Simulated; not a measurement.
ZrTa2N4 polymorphs, one row open

Method: DFT PBE, scalar-relativistic, plane waves, PAW. Settings: cutoff 420 eV, Γ-centred meshes spaced at most about 0.3 Å⁻¹, and about 0.25 Å⁻¹ or finer for metals (2π included), Gaussian smearing. No spin polarisation.

All energies are static (0 K, no zero-point motion). Rows are sorted by volume; energies count from the lowest form computed. Coordination counts N atoms around Ta and Zr (those within 1.25 times the shortest such distance or 1.15 times the sum of covalent radii, 1.27 where that leaves under three; a plus sign parts nearer from farther groups).

| row | form | source | atoms | coordination | V (Å³/atom) | gap on mesh (eV) | ΔE (meV/atom) |
| --- | --- | --- | --- | --- | --- | --- | --- |
| 1 | Pmma | invented | 14 | Zr 6, Ta 6 | 12.3 | 0 | 53 |
| 2 | P2/m | invented | 7 | Zr 6, Ta 6 | 12.3 | 0 | 0 |
| 3 | C2/m | invented | 7 | Zr 6, Ta 3+3 | 12.5 | 0 | 74 |
| 4 | Pm | invented | 7 | Zr 6, Ta 6 | 12.5 | 0 | 28 |
| 5 | spinel type, Fd-3m | invented | 14 | Zr 4, Ta 6 | 12.6 | 0 | ? |

The cell of row 5:

```cif
data_structure
_symmetry_space_group_name_H-M 'Fd-3m:1'
_symmetry_Int_Tables_number 227
_cell_length_a 8.9125
_cell_length_b 8.9125
_cell_length_c 8.9125
_cell_angle_alpha 90.000
_cell_angle_beta 90.000
_cell_angle_gamma 90.000
_cell_volume 707.94
loop_
_atom_site_label
_atom_site_type_symbol
_atom_site_symmetry_multiplicity
_atom_site_Wyckoff_symbol
_atom_site_fract_x
_atom_site_fract_y
_atom_site_fract_z
_atom_site_occupancy
Zr1 Zr 8 a 0.50000 0.00000 0.50000 1
Ta1 Ta 16 d 0.37500 0.87500 0.12500 1
N1 N 32 e 0.13447 0.86553 0.13447 1
```

Question: How far above the lowest form does the open row lie?

Answer: 69 meV/atom, which puts it above row 1 and below row 3. Counting N atoms around Ta and Zr, row 5 has Zr 4, Ta 6 and the lowest form (row 2) has Zr 6, Ta 6.

An observed structure of this formula, if there is one, may be missing.

For metals, differences of a few meV/atom aren't resolved. Spin–orbit coupling, which can matter for Ta, is left out. Cells relaxed within their symmetry can be saddle points. Some candidate types were left out of the draw beforehand, so a known form may be missing.
